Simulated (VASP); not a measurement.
# YN in VASP: relaxing the cell with several functionals

Where does rocksalt YN come to rest with PBE, r2SCAN, PBEsol and LDA?

Program: VASP 6.6.1. PAW datasets, plane waves, zero pressure. Calculated at 0 K for a non-magnetic cell.

## (1) The cell

It is cubic, Fm-3m (No. 225); a = 5.235 Å in the conventional setting, 17.93 Å³ an atom. Y has 6 N at 2.62 Å; N has 6 Y at 2.62 Å.

The structure in full:

```
CELL_PARAMETERS angstrom
0.00000 2.61743 2.61743
2.61743 0.00000 2.61743
2.61743 2.61743 0.00000
ATOMIC_POSITIONS crystal
Y 0.00000 0.00000 0.00000
N 0.50000 0.50000 0.50000
```

## (2) Relaxing with PBE

INCAR

```
ENCUT = 600.000000
SIGMA = 0.020000
EDIFF = 1.00e-07
EDIFFG = -5.00e-03
GGA = PE
PREC = Accurate
IBRION = 2
ISIF = 3
ISMEAR = -1
NBANDS = 15
NELM = 120
NSW = 40
LASPH = .TRUE.
LCHARG = .FALSE.
LWAVE = .FALSE.
LREAL = .FALSE.
```

KPOINTS

```
KPOINTS created by Atomic Simulation Environment
0
Gamma
8 8 8
0 0 0
```

POSCAR

```
Y  N
 1.0000000000000000
     0.0000000000000000    2.6174339999999998    2.6174339999999998
     2.6174339999999998    0.0000000000000000    2.6174339999999998
     2.6174339999999998    2.6174339999999998    0.0000000000000000
 Y   N
   1   1
Cartesian
  0.0000000000000000  0.0000000000000000  0.0000000000000000
  2.6174339999999998  2.6174339999999998  2.6174339999999998
```

Potentials: the recommended PBE PAW datasets, 16 valence electrons in the neutral cell.

The run is started by

```console
$ mpirun -np 1 vasp_std
```

The first run moved the cell so far that it was started again from its end, on a fresh basis. The second run's POSCAR:

```
Y  N
 1.0000000000000000
     0.0000000000000000    2.4518043932478224    2.4518043932478224
     2.4518043932478224    0.0000000000000000    2.4518043932478224
     2.4518043932478224    2.4518043932478224   -0.0000000000000000
 Y   N
   1   1
Cartesian
  0.0000000000000000  0.0000000000000000  0.0000000000000000
  2.4518043932478224  2.4518043932478224  2.4518043932478224
```

The files below are the second run's.

Printed to the terminal (iteration lines stand in OSZICAR):

```text
POSCAR found type information on POSCAR Y N
 POSCAR found :  2 types and       2 ions
 LDA part: xc-table for (Slater+PW92), standard interpolation
 POSCAR, INCAR and KPOINTS ok, starting setup
 FFT: planning ... GRIDC
 FFT: planning ... GRID_SOFT
 FFT: planning ... GRID
 WAVECAR not read
 WARNING: random wavefunctions but no delay for mixing, default for NELMDL
 entering main loop
 curvature:   0.00 expect dE= 0.000E+00 dE for cont linesearch  0.000E+00
 search vector abs. value=  0.307E-06
 reached required accuracy - stopping structural energy minimisation
```

OSZICAR:

```text
N       E                     dE             d eps       ncg     rms          rms(c)
DAV:   1     0.602198173940E+02    0.60220E+02   -0.90436E+03   870   0.118E+03
DAV:   2    -0.184609309204E+02   -0.78681E+02   -0.70902E+02  1157   0.249E+02
DAV:   3    -0.218629650755E+02   -0.34020E+01   -0.33797E+01  1081   0.451E+01
DAV:   4    -0.219306239742E+02   -0.67659E-01   -0.67574E-01  1040   0.599E+00
DAV:   5    -0.219320371984E+02   -0.14132E-02   -0.14132E-02  1108   0.694E-01    0.304E+01
DAV:   6    -0.184954161440E+02    0.34366E+01   -0.88787E+00   982   0.254E+01    0.325E+01
DAV:   7    -0.182583190471E+02    0.23710E+00   -0.58145E-01  1088   0.671E+00    0.236E+01
DAV:   8    -0.182573346500E+02    0.98440E-03   -0.27662E-01  1286   0.475E+00    0.107E+01
DAV:   9    -0.182282647244E+02    0.29070E-01   -0.44897E-02  1178   0.215E+00    0.177E+00
DAV:  10    -0.182287977603E+02   -0.53304E-03   -0.45207E-03   940   0.605E-01    0.466E-01
DAV:  11    -0.182288328674E+02   -0.35107E-04   -0.24852E-04  1111   0.145E-01    0.299E-01
DAV:  12    -0.182288236825E+02    0.91849E-05   -0.19781E-05  1095   0.415E-02    0.825E-02
DAV:  13    -0.182288245313E+02   -0.84880E-06   -0.20067E-06   926   0.145E-02    0.512E-03
DAV:  14    -0.182288246207E+02   -0.89417E-07   -0.22330E-07  1113   0.405E-03
   1 F= -.18228825E+02 E0= -.18228815E+02  d E =-.182288E+02
```

Parts of OUTCAR:

```text
k-points           NKPTS =     29   k-points in BZ     NKDIM =     29   number of bands    NBANDS=     15

   NELECT =      16.0000    total number of electrons

   dimension x,y,z NGX =    28 NGY =   28 NGZ =   28
   dimension x,y,z NGXF=    56 NGYF=   56 NGZF=   56

  energy-cutoff  :      600.00
  volume of cell :       29.48
      direct lattice vectors                 reciprocal lattice vectors
     0.000000000  2.451804393  2.451804393    -0.203931440  0.203931440  0.203931440
     2.451804393  0.000000000  2.451804393     0.203931440 -0.203931440  0.203931440
     2.451804393  2.451804393  0.000000000     0.203931440  0.203931440 -0.203931440

 k-points in reciprocal lattice and weights: KPOINTS created by Atomic Simulation Env
   0.00000000  0.00000000  0.00000000       0.002
   0.12500000  0.00000000  0.00000000       0.016
   0.25000000  0.00000000  0.00000000       0.016
   0.37500000  0.00000000  0.00000000       0.016
   0.50000000  0.00000000  0.00000000       0.008
   0.12500000  0.12500000  0.00000000       0.012
   0.25000000  0.12500000  0.00000000       0.047
   0.37500000  0.12500000  0.00000000       0.047
[... 21 more k-points ...]

 E-fermi :   4.2032

 k-point     1 :       0.0000    0.0000    0.0000
  band No.  band energies     occupation
      1     -36.7716      2.00000
      2     -16.4221      2.00000
      3     -16.4221      2.00000
      4     -16.4221      2.00000
      5      -8.7889      2.00000
      6       4.1028      1.98683
      7       4.1028      1.98683
      8       4.1028      1.98683
      9       7.2261      0.00000
     10       7.2261      0.00000
     11       7.2261      0.00000
     12       8.1720      0.00000
     13       9.1828      0.00000
     14       9.1828      0.00000
     15      14.9053      0.00000

 k-point     2 :       0.1250    0.0000    0.0000
  band No.  band energies     occupation
      1     -36.7550      2.00000
      2     -16.6030      2.00000
      3     -16.4343      2.00000
      4     -16.4343      2.00000
      5      -8.5298      2.00000
      6       3.1976      2.00000
      7       3.6096      2.00000
      8       3.6096      2.00000
      9       7.3344      0.00000
     10       7.5969      0.00000
     11       7.5969      0.00000
     12       9.0315      0.00000
     13       9.9353      0.00000
     14       9.9353      0.00000
     15      15.8742      0.00000

 k-point     3 :       0.2500    0.0000    0.0000
  band No.  band energies     occupation
      1     -36.7147      2.00000
      2     -17.0044      2.00000
      3     -16.4633      2.00000
      4     -16.4633      2.00000
      5      -7.9221      2.00000
      6       1.6827      2.00000
      7       2.7490      2.00000
      8       2.7490      2.00000
      9       7.7440      0.00000
     10       8.5492      0.00000
     11       8.5492      0.00000
     12      10.5651      0.00000
     13      11.5793      0.00000
     14      11.5793      0.00000
     15      17.7259      0.00000

 k-point     4 :       0.3750    0.0000    0.0000
  band No.  band energies     occupation
      1     -36.6740      2.00000
      2     -17.3670      2.00000
      3     -16.4920      2.00000
      4     -16.4920      2.00000
      5      -7.3178      2.00000
      6       0.4979      2.00000
      7       2.1085      2.00000
      8       2.1085      2.00000
      9       8.7221      0.00000
     10       9.7616      0.00000
     11       9.7616      0.00000
     12      11.3084      0.00000
     13      13.2763      0.00000
     14      13.2763      0.00000
     15      17.7968      0.00000

[... the tables of k-points 5 to 29 left out ...]

  Total        0.0020577      0.0020577      0.0020577      0.0000000      0.0000000      0.0000000
  in kB        0.1118428      0.1118428      0.1118428      0.0000000      0.0000000      0.0000000
  external PRESSURE =       0.1118428 kB  Pullay stress =       0.0000000 kB

 POSITION                                       TOTAL-FORCE (eV/Angst)
 -----------------------------------------------------------------------------------
      0.00000      0.00000      0.00000         0.000000      0.000000      0.000000
      2.45180      2.45180      2.45180         0.000000      0.000000     -0.000000
 -----------------------------------------------------------------------------------
    total drift:                                0.000000      0.000000      0.000000

  FREE ENERGIE OF THE ION-ELECTRON SYSTEM (eV)
  ---------------------------------------------------
  free  energy   TOTEN  =       -18.2288246207 eV

  energy  without entropy=      -18.2288060399  energy(sigma->0) =      -18.22881533
```

CONTCAR

```
Y  N
   1.00000000000000
     0.0000000000000000    2.4518043932478224    2.4518043932478224
     2.4518043932478224    0.0000000000000000    2.4518043932478224
     2.4518043932478224    2.4518043932478224    0.0000000000000000
  Y               N
     1     1
Direct
     0.0000000000000000    0.0000000000000000    0.0000000000000000
     0.5000000000000000    0.5000000000000000    0.5000000000000000

  0.00000000E+00  0.00000000E+00  0.00000000E+00
  0.00000000E+00  0.00000000E+00  0.00000000E+00
```

Run time: 19 s. Hardware: 1 MPI rank of Intel Xeon Platinum 8488C, shared host; peak memory 0.18 GiB.

|  | before | after | change |
| --- | --- | --- | --- |
| a (Å) | 5.235 | 4.904 | -6.33 % |
| volume (Å³/atom) | 17.932 | 14.739 | -17.81 % |
| shortest distance (Å) | 2.617 | 2.452 | -6.33 % |
| space group | Fm-3m | Fm-3m | same |

## (3) Relaxing with r2SCAN

This run has another start. The cell comes from an earlier relaxation with PBE in another program.

INCAR, as its differences from that of step 2:

```diff
@@ -4,3 +4,4 @@
 EDIFFG = -5.00e-03
-GGA = PE
+ALGO = Normal
+METAGGA = R2SCAN
 PREC = Accurate
```

KPOINTS is that of step 2.

POSCAR

```
Y  N
 1.0000000000000000
     0.0000000000000000    2.4531870892227805    2.4531870892227805
     2.4531870892227805    0.0000000000000000    2.4531870892227805
     2.4531870892227805    2.4531870892227805    0.0000000000000000
 Y   N
   1   1
Cartesian
 -0.0000000000000000  0.0000000000000000  0.0000000000000000
  2.4531870892227805  2.4531870892227805  2.4531870892227805
```

The run is started by

```console
$ mpirun -np 1 vasp_std
```

Printed to the terminal (iteration lines stand in OSZICAR):

```text
POSCAR found type information on POSCAR Y N
 POSCAR found :  2 types and       2 ions
 -----------------------------------------------------------------------------
|                                                                             |
|                                                                             |
|     You enforced a specific xc type in the INCAR file but a different       |
|     I HOPE YOU KNOW WHAT YOU ARE DOING!                                     |
|                                                                             |
 -----------------------------------------------------------------------------

 LDA part: xc-table for (None), standard interpolation
 POSCAR, INCAR and KPOINTS ok, starting setup
 FFT: planning ... GRIDC
 FFT: planning ... GRID_SOFT
 FFT: planning ... GRID
 WAVECAR not read
 entering main loop
 curvature:   0.00 expect dE= 0.000E+00 dE for cont linesearch  0.000E+00
 search vector abs. value=  0.237E-02
 bond charge predicted
 trial-energy change:    0.000296  1 .order    0.000310   -0.002369    0.002989
 bond charge predicted
 curvature:  -0.22 expect dE=-0.206E-08 dE for cont linesearch -0.206E-08
 trial: gam=-0.00198 g(F)=  0.112E-59 g(S)=  0.934E-08 ort = 0.470E-05 (trialstep = 0.889E+00)
 search vector abs. value=  0.100E-09
 reached required accuracy - stopping structural energy minimisation
```

OSZICAR:

```text
N       E                     dE             d eps       ncg     rms          rms(c)
DAV:   1     0.422346222038E+02    0.42235E+02   -0.94084E+03   870   0.124E+03
DAV:   2    -0.379726004518E+02   -0.80207E+02   -0.72786E+02  1179   0.256E+02
DAV:   3    -0.415916078008E+02   -0.36190E+01   -0.35781E+01  1129   0.474E+01
DAV:   4    -0.416703471936E+02   -0.78739E-01   -0.78710E-01  1003   0.672E+00
DAV:   5    -0.416713496690E+02   -0.10025E-02   -0.10025E-02  1073   0.627E-01    0.316E+01
DAV:   6    -0.332418064115E+02    0.84295E+01   -0.61298E+00  1052   0.229E+01    0.311E+01
DAV:   7    -0.334211096206E+02   -0.17930E+00   -0.42656E-01  1045   0.595E+00    0.208E+01
DAV:   8    -0.334457914443E+02   -0.24682E-01   -0.13834E-01  1215   0.356E+00    0.298E+00
DAV:   9    -0.334414601521E+02    0.43313E-02   -0.19268E-02  1045   0.117E+00    0.794E-01
DAV:  10    -0.334413978807E+02    0.62271E-04   -0.12538E-03  1010   0.408E-01    0.308E-01
DAV:  11    -0.334414500226E+02   -0.52142E-04   -0.18146E-04  1010   0.143E-01    0.672E-02
DAV:  12    -0.334414455075E+02    0.45152E-05   -0.28979E-05  1087   0.602E-02    0.318E-02
DAV:  13    -0.334414473159E+02   -0.18084E-05   -0.50542E-06   975   0.224E-02    0.806E-03
DAV:  14    -0.334414471764E+02    0.13947E-06   -0.22161E-07  1099   0.450E-03    0.256E-03
DAV:  15    -0.334414471133E+02    0.63096E-07   -0.61934E-08   733   0.277E-03
   1 F= -.33441447E+02 E0= -.33441447E+02  d E =-.334414E+02
       N       E                     dE             d eps       ncg     rms          rms(c)
DAV:   1    -0.334548914526E+02   -0.13444E-01   -0.27889E-01  1343   0.404E+00    0.126E+00
DAV:   2    -0.334435304132E+02    0.11361E-01   -0.19016E-02  1193   0.124E+00    0.506E-01
DAV:   3    -0.334408040665E+02    0.27263E-02   -0.87674E-03  1466   0.676E-01    0.520E-01
DAV:   4    -0.334407988015E+02    0.52650E-05   -0.64435E-04  1355   0.200E-01    0.372E-01
DAV:   5    -0.334411681768E+02   -0.36938E-03   -0.61187E-04  1352   0.118E-01    0.968E-02
DAV:   6    -0.334411557673E+02    0.12410E-04   -0.15738E-05  1217   0.311E-02    0.778E-02
DAV:   7    -0.334411498423E+02    0.59250E-05   -0.10696E-05  1003   0.343E-02    0.288E-02
DAV:   8    -0.334411516538E+02   -0.18115E-05   -0.18201E-06   990   0.138E-02    0.144E-02
DAV:   9    -0.334411514882E+02    0.16563E-06   -0.24181E-07  1080   0.456E-03    0.882E-03
DAV:  10    -0.334411511723E+02    0.31588E-06   -0.54460E-08   694   0.251E-03    0.516E-03
DAV:  11    -0.334411510542E+02    0.11815E-06   -0.25444E-08   477   0.141E-03    0.191E-03
DAV:  12    -0.334411509207E+02    0.13345E-06   -0.86569E-09   470   0.101E-03    0.245E-04
DAV:  13    -0.334411509022E+02    0.18519E-07   -0.17594E-09   456   0.426E-04
   2 F= -.33441151E+02 E0= -.33441151E+02  d E =0.296211E-03
       N       E                     dE             d eps       ncg     rms          rms(c)
DAV:   1    -0.334461995812E+02   -0.50487E-02   -0.85765E-02  1358   0.224E+00    0.698E-01
DAV:   2    -0.334426867122E+02    0.35129E-02   -0.59490E-03  1208   0.680E-01    0.284E-01
DAV:   3    -0.334418748146E+02    0.81190E-03   -0.28140E-03  1458   0.377E-01    0.293E-01
DAV:   4    -0.334418752588E+02   -0.44421E-06   -0.18315E-04  1263   0.108E-01    0.210E-01
DAV:   5    -0.334419791378E+02   -0.10388E-03   -0.20718E-04  1338   0.666E-02    0.543E-02
DAV:   6    -0.334419765165E+02    0.26213E-05   -0.59398E-06  1240   0.182E-02    0.395E-02
DAV:   7    -0.334419773489E+02   -0.83243E-06   -0.23093E-06  1003   0.159E-02    0.124E-02
DAV:   8    -0.334419777176E+02   -0.36870E-06   -0.44266E-07  1067   0.661E-03    0.590E-03
DAV:   9    -0.334419778127E+02   -0.95072E-07   -0.58078E-08   743   0.225E-03
   3 F= -.33441978E+02 E0= -.33441978E+02  d E =-.530699E-03
```

From OUTCAR:

```text
k-points           NKPTS =     29   k-points in BZ     NKDIM =     29   number of bands    NBANDS=     15

   NELECT =      16.0000    total number of electrons

   dimension x,y,z NGX =    28 NGY =   28 NGZ =   28
   dimension x,y,z NGXF=    56 NGYF=   56 NGZF=   56

  energy-cutoff  :      600.00
  volume of cell :       29.36
      direct lattice vectors                 reciprocal lattice vectors
    -0.000000000  2.448412769  2.448412769    -0.204213933  0.204213933  0.204213933
     2.448412769 -0.000000000  2.448412769     0.204213933 -0.204213933  0.204213933
     2.448412769  2.448412769  0.000000000     0.204213933  0.204213933 -0.204213933

 k-points in reciprocal lattice and weights: KPOINTS created by Atomic Simulation Env
   0.00000000  0.00000000  0.00000000       0.002
   0.12500000  0.00000000  0.00000000       0.016
   0.25000000  0.00000000  0.00000000       0.016
   0.37500000  0.00000000  0.00000000       0.016
   0.50000000  0.00000000  0.00000000       0.008
   0.12500000  0.12500000  0.00000000       0.012
   0.25000000  0.12500000  0.00000000       0.047
   0.37500000  0.12500000  0.00000000       0.047
[... 21 more k-points ...]

 E-fermi :   4.2909

 k-point     1 :       0.0000    0.0000    0.0000
  band No.  band energies     occupation
      1     -38.2001      2.00000
      2     -17.1877      2.00000
      3     -17.1877      2.00000
      4     -17.1877      2.00000
      5      -9.6546      2.00000
      6       3.9933      2.00000
      7       3.9933      2.00000
      8       3.9933      2.00000
      9       7.5641      0.00000
     10       7.5641      0.00000
     11       7.5641      0.00000
     12       8.8239      0.00000
     13       9.5741      0.00000
     14       9.5742      0.00000
     15      15.6071      0.00000

 k-point     2 :       0.1250    0.0000    0.0000
  band No.  band energies     occupation
      1     -38.1826      2.00000
      2     -17.3788      2.00000
      3     -17.1993      2.00000
      4     -17.1993      2.00000
      5      -9.3902      2.00000
      6       3.1171      2.00000
      7       3.4969      2.00000
      8       3.4969      2.00000
      9       7.6883      0.00000
     10       7.9442      0.00000
     11       7.9442      0.00000
     12       9.6659      0.00000
     13      10.3494      0.00000
     14      10.3494      0.00000
     15      16.5866      0.00000

 k-point     3 :       0.2500    0.0000    0.0000
  band No.  band energies     occupation
      1     -38.1402      2.00000
      2     -17.8011      2.00000
      3     -17.2270      2.00000
      4     -17.2270      2.00000
      5      -8.7746      2.00000
      6       1.5996      2.00000
      7       2.6153      2.00000
      8       2.6153      2.00000
      9       8.1294      0.00000
     10       8.9259      0.00000
     11       8.9259      0.00000
     12      11.2241      0.00000
     13      12.0645      0.00000
     14      12.0645      0.00000
     15      18.4330      0.00000

 k-point     4 :       0.3750    0.0000    0.0000
  band No.  band energies     occupation
      1     -38.0973      2.00000
      2     -18.1815      2.00000
      3     -17.2544      2.00000
      4     -17.2544      2.00000
      5      -8.1696      2.00000
      6       0.4036      2.00000
      7       1.9526      2.00000
      8       1.9526      2.00000
      9       9.1465      0.00000
     10      10.1790      0.00000
     11      10.1790      0.00000
     12      11.9284      0.00000
     13      13.8442      0.00000
     14      13.8442      0.00000
     15      18.5931      0.00000

[... the tables of k-points 5 to 29 left out ...]

  Total       -0.0003592     -0.0003592     -0.0003592     -0.0000000     -0.0000000      0.0000000
  in kB       -0.0196058     -0.0196058     -0.0196058     -0.0000000     -0.0000000      0.0000000
  external PRESSURE =      -0.0196058 kB  Pullay stress =       0.0000000 kB

 POSITION                                       TOTAL-FORCE (eV/Angst)
 -----------------------------------------------------------------------------------
      0.00000      0.00000      0.00000         0.000000      0.000000      0.000000
      2.44841      2.44841      2.44841        -0.000000     -0.000000     -0.000000
 -----------------------------------------------------------------------------------
    total drift:                                0.000000      0.000000      0.000000

  FREE ENERGIE OF THE ION-ELECTRON SYSTEM (eV)
  ---------------------------------------------------
  free  energy   TOTEN  =       -33.4419778127 eV

  energy  without entropy=      -33.4419778102  energy(sigma->0) =      -33.44197781
```

CONTCAR

```
Y  N
   1.00000000000000
    -0.0000000000000000    2.4484127689501669    2.4484127689501669
     2.4484127689501669   -0.0000000000000000    2.4484127689501669
     2.4484127689501669    2.4484127689501669    0.0000000000000000
  Y               N
     1     1
Direct
     0.0000000000000000    0.0000000000000000    0.0000000000000000
     0.5000000000000000    0.5000000000000000    0.5000000000000000

  0.00000000E+00  0.00000000E+00  0.00000000E+00
  0.00000000E+00  0.00000000E+00  0.00000000E+00
```

It took 3 min on 1 MPI rank of Intel Xeon Platinum 8488C, shared host; peak memory 0.2 GiB.

Ionic steps:

| step | energy change (meV/atom) | largest force (eV/Å) | pressure (GPa) | volume (Å³/atom) |
| --- | --- | --- | --- | --- |
| 1 | 0.0 | 0.0000 | -0.98 | 14.764 |
| 2 | 0.1 | 0.0000 | 1.26 | 14.571 |
| 3 | -0.3 | 0.0000 | 0.00 | 14.678 |

|  | before | after | change |
| --- | --- | --- | --- |
| a (Å) | 4.906 | 4.897 | -0.19 % |
| volume (Å³/atom) | 14.764 | 14.678 | -0.58 % |
| shortest distance (Å) | 2.453 | 2.448 | -0.19 % |
| space group | Fm-3m | Fm-3m | same |

(Part 1 of 2 ends here.)
